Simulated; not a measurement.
# YN (rocksalt) under strain

YN built on the rocksalt prototype, relaxed with r2SCAN. Space group Fm-3m (No. 225), cubic; conventional cell a = 4.896 Å, 14.67 Å³ an atom. Y has 6 N at 2.45 Å; N has 6 Y at 2.45 Å.

The axes x, y and z are those of this cell:
```
Y N
1.0
     0.00000    2.44805    2.44805
     2.44805    0.00000    2.44805
     2.44805    2.44805    0.00000
Y N
1 1
Direct
  0.00000 0.00000 0.00000
  0.50000 0.50000 0.50000
```

Unstrained: With r2SCAN the valence top lies at Γ and the conduction bottom at X, 0.582 eV higher; the smallest vertical gap, at X, is 0.983 eV. The HSE06 gap is indirect, 1.094 eV (Γ to X), below the direct gap of 1.561 eV at X. Meshes: r2SCAN 10×10×10, HSE06 6×6×6. Strains are changes of length per length. After each strain the atoms were relaxed again with r2SCAN within the symmetry that the strain leaves, so tilts or polar shifts that break it weren't tested; points keep the names that they have in the unstrained zone. (Simulation; spin polarisation is off.)

Changes of the least gap in eV (an overlap counts as a negative gap):
```json
{"strain": "uniaxial +5.69 % along x", "volume change (%)": "+5.7", "space group": "I4/mmm", "r2SCAN": "-0.012", "HSE06": "+0.015", "energy rise, r2SCAN (meV/atom)": "39.7"}
{"strain": "biaxial -3.87 % in x and y, z held", "volume change (%)": "-7.6", "space group": "I4/mmm", "r2SCAN": "-0.253", "HSE06": "-0.239", "energy rise, r2SCAN (meV/atom)": "66.6"}
{"strain": "uniaxial +5.78 % along z", "volume change (%)": "+5.8", "space group": "I4/mmm", "r2SCAN": "-0.011", "HSE06": "+0.015", "energy rise, r2SCAN (meV/atom)": "40.8"}
```

Uniaxial +5.69 % along x, other directions held. HSE06: the gap goes from 1.094 to 1.109 eV (+0.015 eV); with r2SCAN the top three valence levels at Γ, degenerate before, become 2+1 from the top over 178 meV. Stress change with r2SCAN, compression positive: xx -13.48, yy -4.37, zz -4.37 GPa.

Biaxial -3.87 % in x and y, z held. HSE06: the gap goes from 1.094 to 0.855 eV (-0.239 eV); with r2SCAN the top three valence levels at Γ, degenerate before, become 2+1 from the top over 209 meV. Stress change with r2SCAN, compression positive: xx +21.09, yy +21.09, zz +7.21 GPa.

Uniaxial +5.78 % along z, other directions held. HSE06: the gap goes from 1.094 to 1.109 eV (+0.015 eV); with r2SCAN the top three valence levels at Γ, degenerate before, become 2+1 from the top over 180 meV. Stress change with r2SCAN, compression positive: xx -4.43, yy -4.43, zz -13.62 GPa.

The meshes of the hybrids are coarse, so their gaps aren't converged to the digits shown.

The splittings at Γ are without spin-orbit coupling, which regroups them where it is of like size or larger.

Wall times with 2 atoms in the input: r2SCAN single point (4 runs), 1.4 to 2.4 s each; HSE06 single point (4 runs), 12 to 34 s each. They ran on 2 to 4 threads of Arm Neoverse V1 (where recorded). Launch command of the longest: `dft run input.yaml --threads 2 --pin off --max-ram 2211MiB --backend cpu --events-out ev --progress --plain --runs-dir out`. This isn't a like-for-like benchmark. Some hosts were shared with other jobs. The program was a development build.
